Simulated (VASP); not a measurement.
Wanted: the native input for a VASP 6.6.1 run.

```yaml
Task: single point
Functional: PBE
Dispersion: D3(BJ)
Potentials_or_basis: VASP PAW PBE potentials, release 64 (W_sv, N)
Cutoff: 520 eV
k_mesh: 6 × 6 × 1
Occupations: gaussian, width 0.1 eV
Spin: no spin polarisation
Dipole_correction: yes
Further_INCAR_settings: ALGO = Normal; EDIFF = 1e-06; NBANDS = 24
```

The structure of W2N lies in POSCAR:

```
W2N
1.0
    3.0785600000      0.0000000000      0.0000000000
   -1.5392800000      2.6661111671      0.0000000000
    0.0000000000      0.0000000000     30.0000000000
W N
2 1
Direct
    0.3333333333      0.6666666667      0.5413796350
    0.6666666667      0.3333333333      0.4586203650
    0.0000000000      0.0000000000      0.5000000000
```

The cell was built by a generator and needn't be a form met in nature.

These files were run (other wordings do the same):

INCAR

```
  PREC = Accurate
  ENCUT = 520
  EDIFF = 1E-6
  ISMEAR = 0
  SIGMA = 0.1
  LREAL = False
  LASPH = True
  NELM = 100
  ALGO = Normal
  ISIF = 2
  LWAVE = False
  LCHARG = True
  LDIPOL = True
  IDIPOL = 3
  DIPOL = 0.5 0.5 0.500
  GGA = PE
  IVDW = 12
  LELF = True
  LVHAR = True
  LVACPOTAV = True
  NBANDS = 24
```

KPOINTS

```
regular mesh
0
Gamma
  6 6 1
```

Potentials or basis: VASP PAW PBE potentials, release 64 (W_sv, N).

The run is started by

```console
$ cat potpaw_PBE.64/W_sv/POTCAR potpaw_PBE.64/N/POTCAR > POTCAR
$ mpirun -np 1 vasp_std > vasp.out
```

It gave:

* Largest force: 0.264 eV/Å
* Band gap on the k mesh: none (metal or under the smearing width)
* Dispersion energy per atom: -0.268 eV
* Work function of the upper face: 5.22 eV
* Work function of the lower face: 5.22 eV

Caveat: the k mesh is coarse (spacing up to 0.39 Å⁻¹), so the values aren't converged.

It took 58 s on 1 thread of Intel(R) Xeon(R) Platinum 8259CL CPU @ 2.50GHz (Skylake/Cascade Lake), with other jobs on the host, peak memory 0.36 GiB.
